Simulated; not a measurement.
## Pd3PtS8: stable or not

The cell was found from a structure generator's guess, not taken from experiment.

Method: DFT PBE, scalar-relativistic, plane waves, PAW. Settings of the last relaxation (12-atom cell): 420 eV, 6×6×4 k points, Gaussian smearing of 0.02 eV, no spin polarisation.

```xyz
12
Lattice="7.1225 0.0000 0.0000 -3.5613 6.1683 0.0000 0.0000 0.0000 6.4135" Properties=species:S:1:pos:R:3 pbc="T T T"
Pd    1.7806    3.0841    0.0000
Pd    3.5613    0.0000    0.0000
Pd   -1.7806    3.0841    0.0000
Pt    0.0000    0.0000    0.0000
S     3.5613    4.1166    5.1771
S     5.3457    1.0259    5.1771
S     0.0000    4.1122    5.1768
S     1.7768    1.0259    5.1771
S     1.7844    5.1424    1.2364
S     3.5613    2.0561    1.2367
S    -1.7844    5.1424    1.2364
S     0.0000    2.0517    1.2364
```

Energies over the elements count from the elements' standard structures at the same level, with no fitted energy shifts.

Question: These tests were run: energy against the elements; elastic tensor. What do they show?

Answer:

```json
{"test": "energy against the elements", "result": "−0.231 eV/atom"}
{"test": "elastic tensor", "result": "least eigenvalue 0 GPa"}
```

It fails none of these tests. Other phases of the system weren't compared here, so this isn't yet thermodynamic stability. Phonons away from Γ weren't computed.

No dispersion correction is applied, so the spacing and binding between layers, chains or molecules are poorly described. These runs have no spin–orbit coupling, which can matter for Pt. The reference form of S is held partly by dispersion forces, which this level lacks. The run for the elastic tensor used a 6×6×4 k mesh.

Wall-clock times with 12 atoms in the input, where recorded: PBE single point, 9.6 s; PBE cell relaxation (2 runs), 55 s to 7.2 min each; PBE elastic-constant run, 23 min. They ran on one thread of Intel Xeon Platinum 8488C (Sapphire Rapids). Launch command: `dft run input.yaml --threads 1 --pin off --max-ram 2560MiB --backend cpu --events-out ev --progress --plain --runs-dir out`. Each time covers all that its run computed. The hosts were shared, and the program was a development build.
